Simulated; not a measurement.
Four rocksalt compounds that share partners, relaxed with r2SCAN; the fourth is withheld. Calculated for a static, non-magnetic cell.

| solid | a (Å) |
| --- | --- |
| LaAs | 6.204 |
| LaBi | 6.660 |
| LuAs | 5.679 |

Question: If bond lengths are sums of radii, what lattice constant follows for LuBi?

Answer: a(LuBi) ≈ a(LaBi) + a(LuAs) − a(LaAs) = 6.660 + 5.679 − 6.204 = 6.135 Å. The relaxed cell has 6.204 Å, +1.1 % from the sum: the rule is only rough here.

Question: How much does a change of partner add, in either pair?

Answer: LaAs → LaBi: +0.456 Å, and LuAs → LuBi: +0.525 Å; LaAs → LuAs: -0.525 Å, and LaBi → LuBi: -0.456 Å. Fixed radii would make each pair equal; they differ by 0.069 Å.

Timing: 12 timed runs behind this took 0.58 to 17 s of wall time each (median 4.6 s), on 2 to 4 threads of various Arm Neoverse and Intel Xeon processors. Shared hosts; development build.
